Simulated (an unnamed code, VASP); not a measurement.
BN: VASP beside the unnamed code

The input INCAR:

```
PREC = Accurate
ENCUT = 600
EDIFF = 1E-7
ISMEAR = -1
SIGMA = 0.08
LREAL = False
LASPH = True
NELM = 100
ALGO = Normal
ISIF = 3
LWAVE = False
LCHARG = False
GGA = PE
IBRION = 2
NSW = 60
EDIFFG = -0.005
```

Contents of KPOINTS:

```
Automatic mesh
0
Gamma
  15 15 15
```

POSCAR

```
BN
1.0
    0.0000000000      2.1544346900      2.1544346900
    2.1544346900      0.0000000000      2.1544346900
    2.1544346900      2.1544346900      0.0000000000
B N
1 1
Direct
    0.0000000000      0.0000000000      0.0000000000
    0.5000000000      0.5000000000      0.5000000000
```

Input for the unnamed code:

```yaml
crystal:
  lattice:
    - [0.0, 2.15443469, 2.15443469]
    - [2.15443469, 0.0, 2.15443469]
    - [2.15443469, 2.15443469, 0.0]
  atoms:
    - { symbol: B, position: [0.0, 0.0, 0.0] }
    - { symbol: "N", position: [0.5, 0.5, 0.5] }
kpoints:
  mp_grid: { grid: [15, 15, 15] }
scf:
  occupations: { method: fermi_dirac, width: 0.08 }
hamiltonian:
  xc: pbe
  pseudopotentials: { kind: paw }
output:
  forces: true
  stress: true
  write_density: true
  write_potential: true
  elf: true
  volumetric_format: npy
relax:
  f_tol: 0.005
  max_steps: 40
  cell: {}
```

Alike in both runs: task relaxation of cell and atoms; functional PBE; k mesh 15 × 15 × 15; occupations fermi-dirac, width 0.08 eV; no spin polarisation.

```csv
,VASP,unnamed code
version,VASP 6.6.1,unnamed code
potentials or method,"VASP PAW PBE potentials, release 64 (B, N)","PAW with the unnamed code's default frozen-core files, scalar-relativistic"
plane-wave cutoff (eV),600,420
valence electrons in the cell,8,8
```

The unnamed code gave:

```
relaxed volume (Å³/atom)                                     : 5.38
relaxed cell length with the largest relative difference (Å) : 2.477
energy change over the relaxation (meV/atom)                 : -1554
```

Task: Which values does VASP return?

Result: Relaxed volume (Å³/atom): 5.38; relaxed cell length with the largest relative difference (Å): 2.478; energy change over the relaxation (meV/atom): -1560.

Caveats: the volume moved by over 15 % (VASP). A k mesh can miss the band edges.

How long it took:

|  | VASP | unnamed code |
| --- | --- | --- |
| wall time | not given | 9.6 s |
| run on | 1 core | 1 thread |
| processor | Intel Xeon Platinum 8488C (Sapphire Rapids) | Intel Xeon Platinum 8488C (Sapphire Rapids) |
| launch command | `mpirun -np 1 vasp_std > vasp.out` | `dft run input.yaml --threads 1 --pin off --max-ram 2048MiB --backend cpu --events-out ev --progress --plain --runs-dir out` |

Each run was timed once on a host shared with other jobs, which can slow it. The unnamed code's time covers its whole relaxation, of 9 steps. The unnamed code was a development build.
